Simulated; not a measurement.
# C started on an Al site next to C started on an Al site in wurtzite AlN, 96 atoms, charge 0

All numbers come from an electronic-structure code (PAW, plane waves, no spin–orbit coupling) at the single k point (¼, ¼, ¼) without its symmetry partners. The atoms were relaxed with PBEsol in a fixed cell; other functionals are single points on those atoms unless said otherwise. The valence top and gap of the host come from its small cell on a dense mesh, with the band extrema sought between the mesh points, lined up by the mean potential, PBEsol gap 4.09 eV, HSE06 gap 5.54 eV.

Relaxed structure:

```xyz
96
Lattice="9.3414 0.0000 0.0000 0.0000 10.7866 0.0000 0.0000 0.0000 9.9671" Properties=species:S:1:pos:R:3 pbc="T T T"
Al    1.5847    1.0033    2.4851
Al    1.5854    0.9175    7.4563
Al    9.2673    3.6170    2.4398
Al    0.0456    3.6004    7.4111
Al    4.7197    0.9370    2.5173
Al    4.6695    0.9062    7.4703
Al    3.1361    3.6201    7.3422
Al    1.5010    6.2864    2.4401
Al    1.5696    6.2644    7.4200
Al    0.0035    9.0329    2.4860
Al    0.0154    8.9961    7.4679
Al    7.7867    0.9059    2.4786
Al    7.7991    0.9016    7.4647
Al    6.0475    3.5519    2.5693
Al    6.2686    3.6076    7.4509
Al    4.5688    6.1363    2.5469
Al    4.6997    6.3016    7.4559
Al    3.1195    8.9847    2.4905
Al    3.1225    8.9786    7.4827
Al    7.7569    6.2753    2.4710
Al    7.8096    6.2962    7.4932
Al    6.1976    8.9550    2.4861
Al    6.2404    8.9911    7.4942
Al    9.3317    1.7964    4.9612
Al    0.0050    1.8131    9.9415
Al    3.1239    1.7843    4.9075
Al    3.1306    1.8837    0.0025
Al    1.6230    4.4575    4.7243
Al    1.5138    4.5083    0.0152
Al    0.0209    7.2005    4.9605
Al    0.0039    7.1941    9.9629
Al    6.1552    1.8393    5.0123
Al    6.2322    1.8068    9.9531
Al    4.5851    4.4493    0.0190
Al    3.1270    7.1006    4.9983
Al    3.1029    7.1675    9.9633
Al    1.5779    9.8709    4.9723
Al    1.5715    9.9069    0.0006
Al    7.8025    4.5375    4.9846
Al    7.7543    4.4824    0.0126
Al    6.2691    7.1538    5.0021
Al    6.2007    7.1623    0.0232
Al    4.6766    9.8515    5.0000
Al    4.6651    9.8992    0.0089
Al    7.7676    9.8989    4.9729
Al    7.7846    9.8875    0.0063
C     3.7127    3.2124    2.7514
C     5.0071    4.6533    5.1495
N     9.3334    1.8011    1.8775
N     0.0159    1.7894    6.8630
N     3.2183    1.9959    1.9634
N     3.1393    1.8218    6.8102
N     1.3026    4.6042    1.8174
N     1.6060    4.4806    6.7072
N     9.2913    7.2550    1.8942
N     0.0136    7.1956    6.8686
N     6.2590    1.7999    1.8848
N     6.2321    1.8107    6.8948
N     4.4066    4.3109    1.9559
N     4.7721    4.5411    6.6030
N     3.1078    7.1757    1.9191
N     3.1401    7.1777    6.8812
N     1.5879    9.9535    1.9093
N     1.5812    9.8948    6.8817
N     7.6114    4.4601    1.9298
N     7.8137    4.5081    6.8712
N     6.1264    7.1143    1.9412
N     6.2525    7.1948    6.8951
N     4.6641    9.9122    1.9117
N     4.6811    9.8839    6.9038
N     7.7588    9.8855    1.9132
N     7.7874    9.8903    6.8787
N     1.5524    0.8841    4.3791
N     1.5947    0.9278    9.3816
N     9.2942    3.5805    4.3550
N     9.3109    3.5958    9.3129
N     4.6772    0.8528    4.4122
N     4.6576    0.9161    9.3785
N     3.1177    3.4695    3.9849
N     3.0860    3.6280    9.2501
N     1.5670    6.3005    4.3513
N     1.5515    6.2997    9.3192
N     9.3410    9.0120    4.3930
N     0.0085    9.0060    9.3737
N     7.7286    0.9458    4.3936
N     7.7859    0.8968    9.3632
N     6.0093    3.8052    4.5470
N     6.1713    3.6125    9.3488
N     4.7398    5.9820    4.5290
N     4.6603    6.2408    9.3671
N     3.1453    8.9153    4.4021
N     3.1197    8.9768    9.3866
N     7.8089    6.3022    4.3773
N     7.7749    6.2907    9.3967
N     6.2178    8.9411    4.3952
N     6.2220    8.9726    9.4020
```

Chemical potentials μ are those of reference phases of the elements at zero temperature by the same functional (the usual solids, diamond for C, grey Sn, and the molecules H2, N2, O2, F2, Cl2, Br2 and S8).

```
functional  E(defect) − E(host) − Σ nμ + q·E_VBM (eV)  monopole (eV)  alignment (eV)  formation energy at E_F = VBM (eV)  moment (μB)            wall time, shared host
    PBEsol                                      13.87           0.00            0.00                               13.87  0 (no spin)  73 s on NVIDIA H100 (relaxation)
```

Problem. Estimate the formation energy and moment that HSE06 gives on these atoms.

Solution. 15.66 eV at E_F = VBM, moment 0 (no spin).

HSE06 one-electron levels near the gap (the ten most localised at most), from the host's valence top:

```tsv
level (eV)	spin	filling	atoms sharing it	element of the atom with most weight
-0.24	both	2.00	17.1	N
-0.18	both	2.00	14.4	N
0.18	both	2.00	4.0	N
1.02	both	2.00	2.4	N
3.28	both	2.00	9.2	C
4.75	both	0.00	8.8	C
```

All elements are taken at their own reference at once; growth conditions shift these energies, within the limits that competing phases set.

One k point and a cell of this size can leave errors of several tenths of an eV in such numbers.
